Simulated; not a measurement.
Is this BeH2 structure a true minimum?

The cell was found from a structure generator's guess, not taken from experiment.

Theory: DFT PBE, scalar-relativistic, plane waves, PAW. Cutoff 420 eV; k points 6×6×6 on the computed 18-atom cell (Γ-centred); Gaussian smearing, width 0.02 eV; no spin polarisation.

The cell below (18 atoms, space group P-62c (No. 190)) is relaxed within its symmetry.

```
Be H
1.0
     6.88074    0.00000    0.00000
    -3.44037    5.95889    0.00000
     0.00000    0.00000    4.47076
Be H
6 12
Direct
  0.88115 0.35572 0.25000
  0.35572 0.88115 0.75000
  0.52543 0.64428 0.75000
  0.11885 0.47457 0.75000
  0.64428 0.52543 0.25000
  0.47457 0.11885 0.25000
  0.00000 0.33916 0.00000
  0.00000 0.33916 0.50000
  0.86507 0.55335 0.25000
  0.68828 0.13493 0.25000
  0.55335 0.86507 0.75000
  0.13493 0.68828 0.75000
  0.33916 0.00000 0.50000
  0.33916 0.00000 0.00000
  0.31172 0.44665 0.75000
  0.66084 0.66084 0.50000
  0.66084 0.66084 0.00000
  0.44665 0.31172 0.25000
```

For the test it was strained at random (σ = 1.5 % a component), the atoms were moved at random (σ = 0.10 Å), and all was relaxed again on a coarse 4×3×3 mesh (in the run’s order of axes) with 0.10 eV smearing, with no symmetry imposed.

Problem. What happens?

Solution. It doesn't return. The energy falls by 15 meV/atom on that mesh, the volume changes by 1.4 %, and the end has space group Cc (No. 9) at a loose tolerance. Relaxed again on a 4×4×6 mesh with 0.02 eV smearing, the new structure lies 15 meV/atom below the first (mesh in the axes of the run's cell; the cell below is made exact in the group named). Space group Cc (No. 9), monoclinic, a = 7.263 Å, b = 12.552 Å, c = 4.087 Å, β = 90.1°. Be on its first site is surrounded by 4 H at 1.42–1.44 Å; Be on its second site has 4 H at 1.43–1.44 Å; around Be on its third site lie 4 H at 1.42–1.44 Å; around H on its first site lie 2 Be at 1.42–1.44 Å; 5 more sites not described.

```cif
data_structure
_symmetry_space_group_name_H-M 'Cc'
_symmetry_Int_Tables_number 9
_cell_length_a 7.2630
_cell_length_b 12.5523
_cell_length_c 4.0868
_cell_angle_alpha 90.000
_cell_angle_beta 90.145
_cell_angle_gamma 90.000
_cell_volume 372.58
loop_
_atom_site_label
_atom_site_type_symbol
_atom_site_symmetry_multiplicity
_atom_site_Wyckoff_symbol
_atom_site_fract_x
_atom_site_fract_y
_atom_site_fract_z
_atom_site_occupancy
Be1 Be 4 a 0.66600 0.21776 0.28973 1
Be2 Be 4 a 0.49494 0.94180 0.66300 1
Be3 Be 4 a 0.33915 0.77712 0.79061 1
H1 H 4 a 0.32021 0.76703 0.13912 1
H2 H 4 a 0.68903 0.22380 0.63853 1
H3 H 4 a 0.50513 0.27838 0.20472 1
H4 H 4 a 0.67106 0.10550 0.22736 1
H5 H 4 a 0.32396 0.88923 0.73176 1
H6 H 4 a 0.49074 0.95589 0.31418 1
```

Wall times with 18 atoms in the input, where recorded: PBE single point, 2.8 s; PBE cell relaxation (3 runs), 31 s to 2.4 min each. They ran on one thread of Arm Neoverse V2. Launch command: `dft run input.yaml --threads 1 --pin off --max-ram 2560MiB --backend cpu --events-out ev --progress --plain --runs-dir out`. This isn't a like-for-like benchmark. The hosts were shared, so the times are rough. The program was a development build.
